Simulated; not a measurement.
# Li2S with nitrogen replacing S — gradients around a point defect

Defect: nitrogen replacing S, cell charge -1, 24 atoms; a supercell of Li2S (antifluorite type, Fm-3m) built from an entry of the Crystallography Open Database (COD), with the ions relaxed around the defect (PBE).

Space group Fm-3m (No. 225); a = 11.3780 Å.

```csv
site,Wyckoff,site symmetry,x,y,z
Li1,32f,.3m,0.1105,0.1105,0.1105
Li4,32f,.3m,0.6281,0.3719,0.3719
N,4a,m-3m,0.0000,0.0000,0.0000
S18,24d,m.mm,0.2500,0.2500,0.0000
S24,4b,m-3m,0.5000,0.5000,0.5000
```

One atom of each set is listed; the run and its k-mesh use a cell of 24 atoms with edges of 8.05, 8.05, 8.05 Å.

Computed with an electronic-structure code: DFT, r2SCAN, plane waves and PAW, scalar-relativistic, 500 eV cutoff, Γ-centred 3×3×3 k-points, Fermi–Dirac smearing 0.01 eV, cell charge -1.

Conventions: |V_zz| ≥ |V_yy| ≥ |V_xx|, η = (V_xx − V_yy)/V_zz, C_Q = eQV_zz/h.

Moments used: Q(14N) = 20.44 mb; Q(7Li) = -40.10 mb; Q(33S) = -69.40 mb.

**Question.** List the sites by distance from the defect with their parameters.

**Answer.** The run is not spin-polarised.

```tsv
site	atoms alike	distance (Å)	to the next image (Å)	V_zz (10²¹ V/m²)	η	C_Q (MHz)
N	1	0.00	8.05	0.00	–	0
Li1	8	2.18	6.39	-0.26	0.00	0.254
S18	6	4.02	4.02	1.64	0.55	-2.75
Li4	8	4.71	4.71	0.021	0.00	-0.020
S24	1	5.69	5.69	0.00	–	0
```

In the pure host every site is cubic and has no gradient, so all of these come from the defect and its images; values under about 0.05 can also be noise of the relaxation.

The impurity has 8 Li at 2.18 Å.

The defect repeats with the cell of 24 atoms, so it feels its images. S18, Li4 and S24 lie about as near to a second image as to the first, so V_zz and η there (zeros too) aren't those beside a lone defect. The relaxation keeps the site symmetry m-3m of the start, so the impurity can't leave its site; a start off the site could end lower. A uniform background compensates the cell's charge. With these PAW files V_zz is typically within 2 to 3 % of all-electron values, but misses above 10 % occur on Li.

Timing: the run behind this (24 atoms in its input) took 29 s on one thread of Arm Neoverse V2. Launch command: `dft run input.yaml --threads 1 --pin off --max-ram 2560MiB --backend cpu --events-out ev --progress --plain --runs-dir out`. The machine was shared, so the time is rough. The program was a development build.
